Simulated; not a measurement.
Level of theory: DFT PBE, scalar-relativistic, plane waves, PAW. Settings: cutoff 420 eV, Γ-centred meshes spaced at most about 0.3 Å⁻¹, and about 0.25 Å⁻¹ or finer for metals (2π included), Gaussian smearing. No spin polarisation.

These are static total energies at zero pressure.

Question: Which of these relaxed structures of ZnSn2N2 is the lowest in energy?
A.

Space group R-3m:H (No. 166). a = 3.444 Å, b = 3.444 Å, c = 28.022 Å, α = 90.00°, β = 90.00°, γ = 120.00°
```json
{"atom": "Zn", "site": "3a", "symmetry": "-3m", "x": "0.0000", "y": "0.0000", "z": "0.0000"}
{"atom": "Sn", "site": "6c", "symmetry": "3m", "x": "0.0000", "y": "0.0000", "z": "0.2294"}
{"atom": "N", "site": "6c", "symmetry": "3m", "x": "0.6667", "y": "0.3333", "z": "0.2677"}
```

B.

Space group P4/mmm (No. 123). a = 4.539 Å, b = 4.539 Å, c = 5.609 Å, α = 90.00°, β = 90.00°, γ = 90.00°
```csv
atom,site,symmetry,x,y,z
Zn,1b,4/mmm,0.0000,0.0000,0.5000
Sn,1a,4/mmm,0.0000,0.0000,0.0000
Sn,1c,4/mmm,0.5000,0.5000,0.0000
N,2f,mmm.,0.0000,0.5000,0.0000
```

Answer: A. The other, B, lies 0.62 eV/atom higher. Counting N atoms around Sn and Zn (those within 1.25 times the shortest such distance or 1.15 times the sum of covalent radii, 1.27 where that leaves under three; the shortest distance is added where it exceeds 1.18 times the sum of covalent radii): A has Zn 2, Sn 3; B has Zn 8 from 3.6 Å, Sn 4. Origin: A, invented, then shaken at random and relaxed again; B, invented. Even the lowest of the cells shown lies +0.24 eV/atom against the elements.

No dispersion correction is applied, so the spacing and binding between layers, chains or molecules are poorly described (R-3m), and this can change margins and order among such cells. Cells relaxed within their symmetry can be saddle points. Some candidate types were left out of the draw beforehand, so a known form may be missing.
